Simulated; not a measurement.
Input and command of a calculation (plane waves; scalar-relativistic PAW potentials unless the input names others):

```yaml
crystal:
  lattice:
    - [5.4992591197, 0.0, 0.0]
    - [0.0, 5.4992591197, 0.0]
    - [0.0, 0.0, 5.4992591197]
  atoms:
    - { symbol: Rb, position: [0.0, 0.0, 0.0] }
    - { symbol: Ge, position: [0.5, 0.5, 0.5] }
    - { symbol: Br, position: [0.0, 0.5, 0.5] }
    - { symbol: Br, position: [0.5, 0.0, 0.5] }
    - { symbol: Br, position: [0.5, 0.5, 0.0] }
basis:
  ecutwfc: 500
kpoints:
  mp_grid: { grid: [8, 8, 8] }
hamiltonian:
  xc: r2scan
scf:
  occupations: { method: gaussian, width: 0.02 }
  max_iter: 75
output:
  forces: true
  eigenvalues: true
  stress: true
relax:
  adjacent_minimum: "off"
  f_tol: 1.0e-09
  max_steps: 30
  cell: { stress_tol: 0.05 }
```

```bash
dft run input.yaml --threads 1 --pin off --max-ram 2560MiB --backend cpu --events-out ev --progress --plain --runs-dir out
```

Abridged log:
```
Basis set: ecut = 500 eV, 4169 PW (Γ), exchange–correlation on 180×180×180 points (64 copies of the dense FFT grid, shifted against one another)
Bands: 27, of which v1, the nominal top of the filled ones, is band 22 counted from 1 (21 counted from 0)
Symmetry: 48 space group operations
k-points: 35 of 512
SCF iter   1: F=—  HF=-15965.295496 eV  |F-HF|=—  |Δ(HF+E_count)|=         —  Δρ=3.74e-3  dr2=3.23e-2  dr2_τ=8.00e-3  ethr=1.77e-3  ⟨swp⟩=7.4  Hψ=4793  notcnv=0
SCF iter   2: F=—  HF=-15965.311592 eV  |F-HF|=—  |Δ(HF+E_count)|=   1.61e-2  Δρ=1.67e-3  dr2=6.73e-3  dr2_τ=1.58e-4  ethr=7.35e-5  ⟨swp⟩=3.0  Hψ=2212  notcnv=0  defer=35
SCF iter   3: F=—  HF=-15965.311007 eV  |F-HF|=—  |Δ(HF+E_count)|=   5.85e-4  Δρ=4.67e-4  dr2=2.98e-4  dr2_τ=1.87e-5  ethr=1.53e-5  ⟨swp⟩=3.0  Hψ=1504  notcnv=0  defer=35
SCF iter   4: F=—  HF=-15965.310957 eV  |F-HF|=—  |Δ(HF+E_count)|=   5.05e-5  Δρ=1.33e-4  dr2=3.20e-5  dr2_τ=1.07e-6  ethr=6.78e-7  ⟨swp⟩=2.0  Hψ=1610  notcnv=0  defer=35
SCF iter   5: F=—  HF=-15965.310926 eV  |F-HF|=—  |Δ(HF+E_count)|=   3.11e-5  Δρ=3.45e-5  dr2=2.21e-6  dr2_τ=1.88e-7  ethr=7.27e-8  ⟨swp⟩=3.0  Hψ=1683  notcnv=0  defer=35
SCF iter   6: F=—  HF=-15965.310927 eV  |F-HF|=—  |Δ(HF+E_count)|=   1.22e-6  Δρ=7.84e-6  dr2=1.37e-7  dr2_τ=6.31e-9  ethr=5.02e-9  ⟨swp⟩=2.0  Hψ=1366  notcnv=0  defer=35
SCF iter   7: F=-15965.310927 eV  HF=-15965.310927 eV  |F-HF|=1.44e-9  |Δ(HF+E_count)|=   1.88e-8  Δρ=1.30e-6  dr2=3.12e-9  dr2_τ=5.65e-10  ethr=2.27e-10  ⟨swp⟩=10.2  Hψ=4282  notcnv=0
SCF 1 converged in 7 iterations: F = -15965.310927 eV  dr2 = 3.12e-9
relax step   1: F+E_penalty+E_count = -15965.31092696 eV  Δ(F+E_penalty+E_count) = +0.000e0 eV  max|allowed force component| = 2.883e-29 eV/Å  Δτ_max = 0.0000 Å  P = -0.003 GPa  Ω = 166.308 Å³  (7 SCF iters, dr2 threshold 1.00e-7 eV, accepted)
Initial density: handed on by an earlier stage of this run
Initial wavefunctions: pseudopotential atomic-orbital guess (no wavefunctions were taken with the density)
SCF iter   1: F=—  HF=-15965.310967 eV  |F-HF|=—  |Δ(HF+E_count)|=         —  Δρ=1.41e-6  dr2=3.76e-9  dr2_τ=1.26e-9  ethr=1.92e-7  ⟨swp⟩=3.5  Hψ=7720  notcnv=0
SCF iter   2: F=—  HF=-15965.310927 eV  |F-HF|=—  |Δ(HF+E_count)|=   4.04e-5  Δρ=7.72e-7  dr2=1.07e-9  dr2_τ=2.60e-10  ethr=8.55e-12  ⟨swp⟩=4.1  Hψ=2826  notcnv=0
SCF iter   3: F=—  HF=-15965.310927 eV  |F-HF|=—  |Δ(HF+E_count)|=  8.02e-10  Δρ=4.06e-7  dr2=3.25e-10  dr2_τ=2.54e-11  ethr=2.43e-12  ⟨swp⟩=2.7  Hψ=1748  notcnv=0
SCF iter   4: F=-15965.310927 eV  HF=-15965.310927 eV  |F-HF|=7.28e-12  |Δ(HF+E_count)|=  3.46e-10  Δρ=7.72e-8  dr2=8.19e-12  dr2_τ=8.88e-12  ethr=1.00e-12  ⟨swp⟩=3.4  Hψ=4293  notcnv=0
SCF 2 converged in 4 iterations: F = -15965.310927 eV  dr2 = 8.19e-12
SCF converged after 4 iterations
Free energy (F): -15965.310927 eV
Harris-Foulkes:  -15965.310927 eV  (|F-HF|=7.28e-12)
Internal energy: -15965.310927 eV  (E = F + TS)
E sigma→0 (E₀):  -15965.310927 eV
Fermi energy:    4.688794 eV
--- Forces (eV/Å), atoms counted from 1 ---
  atom   1  Rb     0.00000000     0.00000000     0.00000000
  atom   2  Ge     0.00000000     0.00000000     0.00000000
  atom   3  Br     0.00000000     0.00000000     0.00000000
  atom   4  Br     0.00000000     0.00000000     0.00000000
  atom   5  Br     0.00000000     0.00000000     0.00000000
--- Stress (GPa, compression-positive) ---
       -0.002624       0.000000       0.000000
        0.000000      -0.002624       0.000000
        0.000000       0.000000      -0.002624
  P = ⅓ Tr σ = -0.0026 GPa (-0.026 kbar)
--- Relaxed structure (1 steps of the walk, 1 accepted, 1 SCFs on fresh bases) ---
  F+E_penalty+E_count = -15965.31092696 eV   max|allowed force component| = 4.543e-29 eV/Å   (the final SCF, on the basis selected at the relaxed cell)
  cell:  # Å, volume = 166.3078 Å³
    - [5.4992591197, 0.0, 0.0]
    - [0.0, 5.4992591197, 0.0]
    - [0.0, 0.0, 5.4992591197]
  atoms:
    - { symbol: Rb, position: [0.0, 0.0, 0.0] }
    - { symbol: Ge, position: [0.5, 0.5, 0.5] }
    - { symbol: Br, position: [0.0, 0.5, 0.5] }
    - { symbol: Br, position: [0.5, 0.0, 0.5] }
    - { symbol: Br, position: [0.5, 0.5, 0.0] }
```

One setting here is needlessly strict: a force tolerance far tighter than needed, met here only because symmetry leaves no force on the atoms (relax.f_tol: 0.01 → 1e-09). It leaves the result as it was and can only cost iterations: the run converged in 11 SCF iterations over all its steps (reference: 11) with an energy at zero smearing within 0.01 meV/atom of the reference's, a relaxed volume of 33.26 Å³/atom, pressure 0.00 GPa, largest force 0.000 eV/Å, gap on the mesh 0.59 eV. A reference run from the same start on usual settings converged, and the end of its own relaxation has a relaxed volume of 33.26 Å³/atom, pressure 0.00 GPa, largest force 0.000 eV/Å, gap on the mesh 0.59 eV.

The run took 57 s on 1 thread of Arm Neoverse V1, with other jobs on the host, peak memory 0.83 GiB.